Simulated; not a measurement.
A plane-wave DFT run (scalar-relativistic PAW potentials unless the input names others): input and command.

```yaml
crystal:
  lattice:
    - [5.7594998729, 0.0, 0.0]
    - [-2.8797499364, 4.987873203, 0.0]
    - [0.0, 0.0, 4.8198700591]
  atoms:
    - { symbol: Na, position: [0.5, 0.0, 0.0] }
    - { symbol: Na, position: [0.0, 0.5, 0.0] }
    - { symbol: Na, position: [0.5, 0.5, 0.0] }
    - { symbol: Al, position: [0.0, 0.0, 0.5] }
    - { symbol: As, position: [0.6666666667, 0.3333333333, 0.5] }
    - { symbol: As, position: [0.3333333333, 0.6666666667, 0.5] }
basis:
  ecutwfc: 420
kpoints:
  mp_grid: { grid: [0, 12, 8] }
hamiltonian:
  xc: pbe
scf:
  occupations: { method: gaussian, width: 0.1 }
  max_iter: 100
output:
  forces: true
  eigenvalues: true
  stress: true
```

```bash
dft run input.yaml --threads 1 --pin off --max-ram 2560MiB --backend cpu --events-out ev --progress --plain --runs-dir out
```

Q: What is wrong with this input?

A: The program refuses it, because of a mesh with a zero (kpoints.mp_grid.grid: [12, 12, 8] → [0, 12, 8]). With the sound run's settings it is accepted.

Abridged log:
```
Error: invalid value for `kpoints.mp_grid.grid`: each dimension must be in 1..=255
```